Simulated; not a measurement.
**Charge transition levels of C started on a N site next to C started on a N site in wurtzite AlN**

Supercell of 96 atoms (a = 9.341 Å, b = 10.787 Å, c = 9.967 Å, α = 90.00°, β = 90.00°, γ = 90.00°), the single k point (¼, ¼, ¼) without its symmetry partners, the program with PAW and plane waves, without spin–orbit coupling. Each charge state was relaxed with PBEsol; other functionals are single points on PBEsol atoms; where several starts ran, each row takes the lowest. The valence top and gap of the host come from its small cell on a dense mesh, with the band extrema sought between the mesh points, lined up by the mean potential. Energies hold the monopole and alignment terms (assumed dielectric constant 8.5) and put the Fermi level at the host's valence top.

PBEsol (host gap 4.09 eV):

```tsv
charge	energy less that of q = 0 (eV)	moment (μB)	nearest atoms to the placed atom or the middle of the vacant sites (Å)
0	0.000	0 (no spin)	Al 1.93, Al 1.97, Al 2.00, Al 2.00
−1	1.155	1.0	Al 1.92, Al 1.92, Al 1.92, Al 1.96
−2	3.185	0 (no spin)	Al 1.88, Al 1.88, Al 1.90, Al 1.94
```

(1) Where do the PBEsol transition levels lie? A level (q/q′) is [E(q′) − E(q)]/(q − q′).

HSE06 (host gap 5.54 eV):

```tsv
charge	energy less that of q = 0 (eV)	moment (μB)	nearest atoms to the placed atom or the middle of the vacant sites (Å)
0	0.000	0 (no spin)	Al 1.93, Al 1.97, Al 2.00, Al 2.00
−1	1.777	1.0	Al 1.92, Al 1.92, Al 1.92, Al 1.96
−2	4.569	0 (no spin)	Al 1.88, Al 1.88, Al 1.90, Al 1.94
```

(2) Where do the HSE06 transition levels lie? A level (q/q′) is [E(q′) − E(q)]/(q − q′).

(3) By HSE06 the formation energies against the elements at the valence top are 9.46 eV (q = 0), 11.23 eV (q = −1), 14.02 eV (q = −2). Which of these states is stable with the Fermi level 4.16 eV above the valence top?

Each state relaxed from few starts and may have missed a lower structure; the structure can change with the charge, also beyond the atoms listed.

Answers

(1) Among the charges computed, from the valence top: (0/−1) at 1.15 eV; (−1/−2) at 2.03 eV.

(2) Among the charges computed, from the valence top: (0/−1) at 1.78 eV; (−1/−2) at 2.79 eV.

(3) E(q) + q·E_F gives 9.46 eV (q = 0), 7.07 eV (q = −1), 5.70 eV (q = −2), so q = −2 (charges beyond the list could lie lower).

Carbon has one valence electron fewer than nitrogen, so two carbons on nitrogen sites should form a double acceptor, and both functionals bear this out. The first level lies in the lower part of the gap and the second near the middle, so the pair is a deep acceptor that would compensate donors rather than supply free holes. The added electrons fill carbon 2p-derived states, and the stronger attraction between the carbanion-like centre and the Al cations probably explains the shorter Al distances in the doubly negative state. Repulsion between the added electrons helps to place the second level above the first. The width of the window for the singly negative state is less certain: the neutral pair has two holes, and a triplet, if lower than the spinless solution, would raise (0/−1) and narrow that window. With the Fermi level at 4.16 eV, the doubly negative state still costs 5.70 eV against the elements, which suggests few such pairs at equilibrium under those reference conditions. Whether the two carbons attract each other remains open without the energy of the isolated acceptor.

Wall-clock times, where recorded: PBEsol single point (3 runs), 0.7 to 31 s each on 7 to 8 threads, plus one NVIDIA GB300 GPU for one of the runs; PBEsol relaxation (3 runs, 96 atoms), 3.9 to 9 s each on one NVIDIA GB200 or GB300 GPU, with 8 threads; HSE06 single point (7 runs), 11 s to 5.6 min each on 2 to 8 threads, plus one NVIDIA GB200 or GB300 GPU for 4 of the runs. They ran on 2 to 8 threads of Arm Neoverse V2 (where recorded), plus one NVIDIA GB200 or GB300 GPU for 8 of the runs. The times give a sense of scale, and aren't a controlled comparison. Some machines were shared, so the times are rough. The program was a development build.
